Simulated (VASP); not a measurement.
Wanted: the native input for a VASP 6.6.1 run.

```yaml
Task: relaxation of cell and atoms
Functional: PBE
Potentials_or_basis: VASP PAW PBE potentials, release 64 (Cd, O)
Cutoff: 520 eV
k_mesh: 6 × 6 × 6
Occupations: gaussian, width 0.1 eV
Spin: no spin polarisation
Target_pressure: 18 GPa
Further_INCAR_settings: ALGO = Normal; EDIFF = 1e-07; IBRION = 2; EDIFFG = -0.002; NSW = 80; ISIF = 3
Target_pressure: 18 GPa
```

The structure of CdO lies in POSCAR:

```
CdO                                     
1.0
    2.7431116202      0.0000000000      0.0000000000
    0.0000000000      2.7431116202      0.0000000000
    0.0000000000      0.0000000000      2.7431116202
  Cd              O             
     1     1
Direct
     0.0000000000000000    0.0000000000000000    0.0000000000000000
     0.5000000000000000    0.5000000000000000    0.5000000000000000
```

The cell was built by a generator and needn't be a form met in nature.

One way to write it, as run:

INCAR

```
  ALGO = Normal
  EDIFF = 1E-7
  EDIFFG = -0.002
  ENCUT = 520
  GGA = PE
  IBRION = 2
  ISIF = 3
  ISMEAR = 0
  LASPH = T
  LCHARG = F
  LREAL = F
  LWAVE = F
  NELM = 100
  NSW = 80
  PREC = Accurate
  PSTRESS = 180.0
  SIGMA = 0.1
```

KPOINTS

```
k-points
0
Gamma
  6 6 6
```

Potentials or basis: VASP PAW PBE potentials, release 64 (Cd, O).

The run is started by

```sh
$ cat potpaw_PBE.64/Cd/POTCAR potpaw_PBE.64/O/POTCAR > POTCAR
$ mpirun -np 1 vasp_std > vasp.out
```

Results of the run:

```yaml
Relaxed_volume: 11.41 Å³/atom
Relaxed_cell: a = 2.836 Å, b = 2.836 Å, c = 2.836 Å, α = 90.00°, β = 90.00°, γ = 90.00°
Space_group_after_relaxing_to_0.05_Å: Pm-3m (No. 221)
Energy_change_on_relaxing_the_enthalpy_is_what_falls: -206.4 meV/atom
Ionic_steps: 18
Pressure_after_relaxing: 18.0 GPa
Band_gap_on_the_k_mesh: none (metal or under the smearing width)
```

Caveat: the k mesh is coarse (spacing up to 0.38 Å⁻¹), so the values aren't converged; the cell is relaxed towards a set pressure, so the enthalpy falls and the energy may rise.

Wall time 35 s on 1 thread of Intel(R) Xeon(R) Platinum 8488C (Sapphire Rapids), on a shared host, peak memory 0.13 GiB.
